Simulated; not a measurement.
input.yaml

```yaml
crystal:
  lattice:
    - [-2.9102644154, 2.5152129158, 1.2770186911]
    - [2.5152129158, -2.9102644154, 1.2770186911]
    - [2.1863693146, 2.1863693146, -2.0005562361]
  atoms:
    - { symbol: Ru, position: [0.9807913948, 0.0192086052, 0.0] }
    - { symbol: Ru, position: [0.7692086052, 0.2307913948, 0.5] }
hamiltonian:
  xc: pbe
  pseudopotentials:
    kind: paw
    paw:
      Ru: "pseudopotentials/Ru.paw"
basis:
  ecutwfc: 420
  fft_grid_basis: typed
kpoints:
  mp_grid: { grid: [19, 19, 13], shift: [0, 0, 0] }
magnetization:
  spin_polarized: false
scf:
  occupations: { method: fermi_dirac, width: 0.1 }
  lower_state_search: "off"
output:
  stress: true
```

Output

```
Engine: dft, x86_64-unknown-linux-gnu
Pseudopotentials: kind: paw
Pseudopotential: Ru, paw, valence charge 16, recommended cutoff 420 eV (normal) 
Functional definition: PBE
  parameter kappa = 0.804
  parameter beta = 0.06672455060314922
  exchange = pbe_x(kappa = kappa, mu = beta*pi^2/3)
  correlation = pbe_c(beta = beta)
Crystal: 2 atoms, lattice volume = 26.008 Å³
Basis set: ecut = 420 eV, 501 PW (Γ)
Bands: 20, of which v1, the nominal top of the filled ones, is band 16 counted from 1 (15 counted from 0)
Symmetry: 4 space group operations
Space group: C2/c (ITA 15), of the structure as read, at distance tolerance 3.0e-5 Å
k-points: 1240 of 4693
Non-local potential: Ru, projectors of the file, l = 0: 3, l = 1: 2, l = 2: 2, l = 3: 1
PAW form: soft (Blöchl's): semilocal exchange-correlation on the pseudo side does not see the compensation charge
PAW one-centre angular grid: Ru, 590 points (default); XC on 64 Gauss nodes
Initial density: superposition of atomic densities (neutral atoms: chi_scale 0, normalization atom), corrected by the library's trained network
Initial wavefunctions: pseudopotential atomic-orbital guess
Functional: x = pbe(κ = 0.804, μ = 0.2195149727645171), c = pbe(β = 0.06672455060314922)
SCF iter   1: F=—  HF=-11756.296058 eV  |F-HF|=—  |Δ(HF+E_count)|=         —  Δρ=1.13e-2  dr2=1.33e-2  ethr=1.77e-3  ⟨swp⟩=5.0  Hψ=100515  notcnv=0
SCF iter   2: F=—  HF=-11756.294487 eV  |F-HF|=—  |Δ(HF+E_count)|=   1.57e-3  Δρ=6.22e-3  dr2=4.07e-3  ethr=4.17e-5  ⟨swp⟩=2.4  Hψ=49334  notcnv=0
SCF iter   3: F=—  HF=-11756.294641 eV  |F-HF|=—  |Δ(HF+E_count)|=   1.54e-4  Δρ=9.15e-4  dr2=3.12e-4  ethr=1.27e-5  ⟨swp⟩=2.0  Hψ=35019  notcnv=0
SCF iter   4: F=—  HF=-11756.294584 eV  |F-HF|=—  |Δ(HF+E_count)|=   5.76e-5  Δρ=4.06e-4  dr2=7.63e-5  ethr=9.77e-7  ⟨swp⟩=2.8  Hψ=48884  notcnv=0
SCF iter   5: F=—  HF=-11756.294570 eV  |F-HF|=—  |Δ(HF+E_count)|=   1.42e-5  Δρ=1.86e-4  dr2=1.26e-5  ethr=2.39e-7  ⟨swp⟩=2.1  Hψ=33256  notcnv=0
SCF iter   6: F=—  HF=-11756.294567 eV  |F-HF|=—  |Δ(HF+E_count)|=   2.29e-6  Δρ=5.22e-5  dr2=1.09e-6  ethr=3.95e-8  ⟨swp⟩=2.0  Hψ=34448  notcnv=0
SCF iter   7: F=-11756.294567 eV  HF=-11756.294567 eV  |F-HF|=2.43e-8  |Δ(HF+E_count)|=   2.51e-7  Δρ=1.03e-5  dr2=3.06e-8  ethr=3.13e-10  ⟨swp⟩=3.1  Hψ=104638  notcnv=0
SCF 1 converged in 7 iterations: F = -11756.294567 eV  dr2 = 3.06e-8
SCF converged after 7 iterations
Free energy (F): -11756.294567 eV
Harris-Foulkes:  -11756.294567 eV  (|F-HF|=2.43e-8)
Internal energy: -11756.251094 eV  (E = F + TS)
E sigma→0 (E₀):  -11756.272830 eV
Entropy (-TS):   -0.043474 eV (-21.737 meV/atom)
Fermi energy:    24.824816 eV
--- Per-component energies (eV) ---
  E_band       = -72.106312
  E_kinetic    = 1039.730222
  E_local      = -2582.088851  (includes V_loc(G=0)·N_el)
  E_nonlocal   = 688.608970
  E_hartree    = 854.942531
  E_xc         = -384.361672
  E_vxc        = -482.880609  (∫ρ·V_xc dr)
  E_paw        = -6922.866952  (= ΣΔE_a)
  E_vpaw       = -445.355664  (= ΣTr[D̂ρ^β])
  E_aug_tail   = -0.000333  (compensation charges beyond the density's cutoff)
  E_ewald      = -4450.215008
  E_smearing   = -0.043474  (= −TS)
  E_closure    = 0.000000  (closes the sum)
  Σ components = -11756.294567   (vs F -11756.294567, Δ=0.00e0)
--- Stress (GPa, compression-positive) ---
       50.046192      -0.116165       1.223263
       -0.116165      50.046192       1.223263
        1.223263       1.223263      42.606817
  P = ⅓ Tr σ = 47.5664 GPa (475.664 kbar)
```

Command:

```sh
dft run input.yaml --threads 1 --pin off --max-ram 3584MiB --backend cpu --events-out ev --progress --plain --runs-dir out
```

On 1 thread of Intel(R) Xeon(R) Platinum 8259CL CPU @ 2.50GHz (Skylake/Cascade Lake) (shared host) this took about 46 s of wall time and 46 s of CPU time.
